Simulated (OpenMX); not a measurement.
# AgAu (Fm-3m) in OpenMX: notebook, part 3 of 3

OpenMX 3.8.5.

## Step 4: Single point, PBE

This run uses another cell than the first one, of 16.56 Å³/atom, 1.091 times its volume.

Contents of AgAu.dat:

```
System.CurrrentDirectory             ./
System.Name                          AgAu
DATA.PATH                            ./DFT_DATA13
level.of.stdout                      1
level.of.fileout                     0
Species.Number                       2
<Definition.of.Atomic.Species
  Ag  Ag7.0-s3p2d2           Ag_PBE13
  Au  Au7.0-s3p2d2f1         Au_PBE13
Definition.of.Atomic.Species>

Atoms.Number                         2
Atoms.SpeciesAndCoordinates.Unit     FRAC
<Atoms.SpeciesAndCoordinates
    1  Ag    0.5000000000    0.5000000000    0.5000000000   8.500  8.500
    2  Au    0.0000000000    0.0000000000    0.0000000000   8.500  8.500
Atoms.SpeciesAndCoordinates>

Atoms.UnitVectors.Unit               Ang
<Atoms.UnitVectors
     0.0000000000    2.5488569422    2.5488569422
     2.5488569422    0.0000000000    2.5488569422
     2.5488569422    2.5488569422    0.0000000000
Atoms.UnitVectors>

scf.XcType                           GGA-PBE
scf.SpinPolarization                 off
scf.ElectronicTemperature            580.226
scf.energycutoff                     400.0
scf.maxIter                          100
scf.EigenvalueSolver                 band
scf.Kgrid                            7 7 7
scf.Mixing.Type                      rmm-diisk
scf.Init.Mixing.Weight               0.05
scf.Min.Mixing.Weight                0.001
scf.Max.Mixing.Weight                0.3
scf.Mixing.History                   25
scf.Mixing.StartPulay                8
scf.criterion                        1.0e-8
scf.stress.tensor                    on
MD.Type                              nomd
```

Potentials or basis: OpenMX 2013 PBE set, Ag7.0-s3p2d2, Au7.0-s3p2d2f1, grid cutoff 400 Ry.

Command:

```bash
$ openmx AgAu.dat -nt 1 > AgAu.std
```

AgAu.out:

```text
Required cutoff energy (Ryd) for 3D-grids = 400.0000
      Used cutoff energy (Ryd) for 3D-grids = 390.8485, 390.8485, 390.8485
  Num. of grids of a-, b-, and c-axes = 35, 35, 35

  Num.Grid1.    35
  Num.Grid2.    35
  Num.Grid3.    35

  Cell_Volume =    223.492464950003 (Bohr^3)
  GridVol     =      0.005212652244 (Bohr^3)
  Cell vectors (bohr) of the grid cell (gtv)
    gtv_a =  0.000000000000,  0.137618320138,  0.137618320138
    gtv_b =  0.137618320138,  0.000000000000,  0.137618320138
    gtv_c =  0.137618320138,  0.137618320138,  0.000000000000
    |gtv_a| =  0.194621694771
    |gtv_b| =  0.194621694771
    |gtv_c| =  0.194621694771

***********************************************************

***********************************************************
                  SCF history at MD= 1
***********************************************************

   SCF=   1  NormRD=  1.000000000000  Uele= -32.398025210045
   SCF=   2  NormRD=  0.873021159841  Uele= -32.517047019569
   SCF=   3  NormRD=  0.528087831171  Uele= -32.934005063455
[... 214 lines left out ...]
  px          0    0.990912027  0.990912027   1.981824054   0.000000000
  py          0    0.990912037  0.990912037   1.981824074   0.000000000
  pz          0    0.990912038  0.990912038   1.981824076   0.000000000
   sum over m      2.972736102  2.972736102   5.945472204   0.000000000
  px          1    0.118235205  0.118235205   0.236470411   0.000000000
  py          1    0.118234516  0.118234516   0.236469033   0.000000000
  pz          1    0.118234544  0.118234544   0.236469088   0.000000000
   sum over m      0.354704266  0.354704266   0.709408532   0.000000000
   sum over m+mul  3.327440368  3.327440368   6.654880736   0.000000000
  d3z^2-r^2   0    0.937940167  0.937940167   1.875880333   0.000000000
  dx^2-y^2    0    0.937940108  0.937940108   1.875880216   0.000000000
  dxy         0    0.978972058  0.978972058   1.957944115   0.000000000
  dxz         0    0.978972070  0.978972070   1.957944140   0.000000000
  dyz         0    0.978971986  0.978971986   1.957943972   0.000000000
   sum over m      4.812796388  4.812796388   9.625592776   0.000000000
  d3z^2-r^2   1    0.004591256  0.004591256   0.009182513   0.000000000
  dx^2-y^2    1    0.004591337  0.004591337   0.009182674   0.000000000
  dxy         1    0.010039035  0.010039035   0.020078069   0.000000000
  dxz         1    0.010039039  0.010039039   0.020078077   0.000000000
  dyz         1    0.010039022  0.010039022   0.020078043   0.000000000
   sum over m      0.039299688  0.039299688   0.078599376   0.000000000
   sum over m+mul  4.852096076  4.852096076   9.704192152   0.000000000
  f5z^2-3r^2  0    0.006534988  0.006534988   0.013069977   0.000000000
  f5xz^2-xr^2 0    0.009057105  0.009057105   0.018114210   0.000000000
  f5yz^2-yr^2 0    0.009057107  0.009057107   0.018114215   0.000000000
  fzx^2-zy^2  0    0.010570383  0.010570383   0.021140767   0.000000000
  fxyz        0    0.002001077  0.002001077   0.004002153   0.000000000
  fx^3-3*xy^2 0    0.008048272  0.008048272   0.016096545   0.000000000
  f3yx^2-y^3  0    0.008048266  0.008048266   0.016096533   0.000000000
   sum over m      0.053317199  0.053317199   0.106634399   0.000000000
   sum over m+mul  0.053317199  0.053317199   0.106634399   0.000000000

***********************************************************
       xyz-coordinates (Ang) and forces (Hartree/Bohr)
***********************************************************

<coordinates.forces
  2
    1    Ag     2.54886   2.54886   2.54886  -0.000000000075  0.000000000000 -0.000000000000
    2    Au     0.00000   0.00000   0.00000   0.000000000075 -0.000000000000  0.000000000000
coordinates.forces>

***********************************************************
       Fractional coordinates of the final structure
***********************************************************

     1     Ag     0.50000000000000   0.50000000000000   0.50000000000000
     2     Au     0.00000000000000   0.00000000000000   0.00000000000000
```

Results:

* Free energy: -5976.6651 eV
* Pressure: 42.0 GPa
* Band gap on the k mesh: none (metal or under the smearing width)
* Mulliken charges: Ag +0.41; Au -0.41 e

Caveat: Mulliken charges move with the basis; the basis of atomic orbitals isn't converged, which shifts pressures, moduli and gaps.

## Step 5: Single point, PBE

This run uses another cell than the first one, of 17.25 Å³/atom, 1.136 times its volume.

Changes to AgAu.dat since step 4:

```diff
@@ -20,5 +20,5 @@
 <Atoms.UnitVectors
-     0.0000000000    2.5488569422    2.5488569422
-     2.5488569422    0.0000000000    2.5488569422
-     2.5488569422    2.5488569422    0.0000000000
+     0.0000000000    2.5837771300    2.5837771300
+     2.5837771300    0.0000000000    2.5837771300
+     2.5837771300    2.5837771300    0.0000000000
 Atoms.UnitVectors>
```

Command:

```bash
$ openmx AgAu.dat -nt 1 > AgAu.std
```

It converged, with:

- Free energy: -5976.9733 eV
- Pressure: 30.7 GPa
- Band gap on the k mesh: none (metal or under the smearing width)
- Mulliken charges: Ag +0.38; Au -0.38 e

Levels at points of the mesh, in eV from the Fermi level:
| k point | band 13 | band 14 | band 15 | band 16 | band 17 | band 18 | band 19 | band 20 | band 21 | band 22 |
| --- | --- | --- | --- | --- | --- | --- | --- | --- | --- | --- |
| (0.00, 0.00, 0.00) | -1.77 | -1.75 | -1.75 | -0.39 | -0.39 | 9.97 | 9.97 | 9.98 | 11.44 | 16.81 |

Caveat: Mulliken charges move with the basis; the basis of atomic orbitals isn't converged, which shifts pressures, moduli and gaps. Spin-orbit coupling is left out, which matters for the levels of Au.

## Step 6: Single point, PBE

This run uses another cell than the first one, of 17.94 Å³/atom, 1.182 times its volume.

Changes to AgAu.dat since step 5:

```diff
@@ -20,5 +20,5 @@
 <Atoms.UnitVectors
-     0.0000000000    2.5837771300    2.5837771300
-     2.5837771300    0.0000000000    2.5837771300
-     2.5837771300    2.5837771300    0.0000000000
+     0.0000000000    2.6177780966    2.6177780966
+     2.6177780966    0.0000000000    2.6177780966
+     2.6177780966    2.6177780966    0.0000000000
 Atoms.UnitVectors>
```

Potentials or basis: OpenMX 2013 PBE set, Ag7.0-s3p2d2, Au7.0-s3p2d2f1, grid cutoff 400 Ry.

Command:

```bash
$ openmx AgAu.dat -nt 1 > AgAu.std
```

It converged, with:

```
Free energy            : -5977.1999 eV
Pressure               : 22.3 GPa
Band gap on the k mesh : none (metal or under the smearing width)
Mulliken charges       : Ag +0.36; Au -0.36 e
```

Levels at points of the mesh, in eV from the Fermi level:
```
           k point  band 13  band 14  band 15  band 16  band 17  band 18  band 19  band 20  band 21  band 22
(0.00, 0.00, 0.00)    -1.80    -1.78    -1.78    -0.51    -0.51     9.70     9.70     9.71    11.42    16.37
```

Caveat: Mulliken charges move with the basis; the basis of atomic orbitals isn't converged, which shifts pressures, moduli and gaps. The run has no spin-orbit coupling, so splittings on Au are missing.

## Step 7: Single point, PBE

This run uses another cell than the first one, of 18.63 Å³/atom, 1.227 times its volume.

Changes to AgAu.dat since step 6:

```diff
@@ -20,5 +20,5 @@
 <Atoms.UnitVectors
-     0.0000000000    2.6177780966    2.6177780966
-     2.6177780966    0.0000000000    2.6177780966
-     2.6177780966    2.6177780966    0.0000000000
+     0.0000000000    2.6509180463    2.6509180463
+     2.6509180463    0.0000000000    2.6509180463
+     2.6509180463    2.6509180463    0.0000000000
 Atoms.UnitVectors>
```

Command:

```bash
$ openmx AgAu.dat -nt 1 > AgAu.std
```

Hardware: 1 thread of Arm Neoverse V2, shared host.

Results (log left out):

```yaml
Free_energy: -5977.3614 eV
Pressure: 15.6 GPa
Band_gap_on_the_k_mesh: none (metal or under the smearing width)
Mulliken_charges: Ag +0.34; Au -0.34 e
```

Levels at points of the mesh, in eV from the Fermi level:
```
           k point  band 15  band 16  band 17  band 18  band 19  band 20
(0.00, 0.00, 0.00)    -1.84    -0.65    -0.65     9.42     9.42     9.43
```

Caveat: Mulliken charges move with the basis; the basis of atomic orbitals isn't converged, which shifts pressures, moduli and gaps. Spin-orbit coupling is left out, which matters for the levels of Au.

## Step 8: Summary

```tsv
cell	gap on the mesh (eV)	pressure (GPa)
Fm-3m, 15.18 Å³/atom	none	72.2
Fm-3m, 15.87 Å³/atom	none	55.8
Fm-3m, 16.56 Å³/atom	none	42.0
Fm-3m, 17.25 Å³/atom	none	30.7
Fm-3m, 17.94 Å³/atom	none	22.3
Fm-3m, 18.63 Å³/atom	none	15.6
```

Alike in all rows: task single point; level PBE; potentials or basis OpenMX 2013 PBE set, Ag7.0-s3p2d2, Au7.0-s3p2d2f1, grid cutoff 400 Ry; no spin polarisation; k mesh 7 × 7 × 7; smearing fermi-dirac 0.05 eV.

Caveats: the basis of atomic orbitals isn't converged, which shifts pressures, moduli and gaps; the cell as given lies far from equilibrium (some runs).

Absolute energies hang on the potentials; compare differences alone.
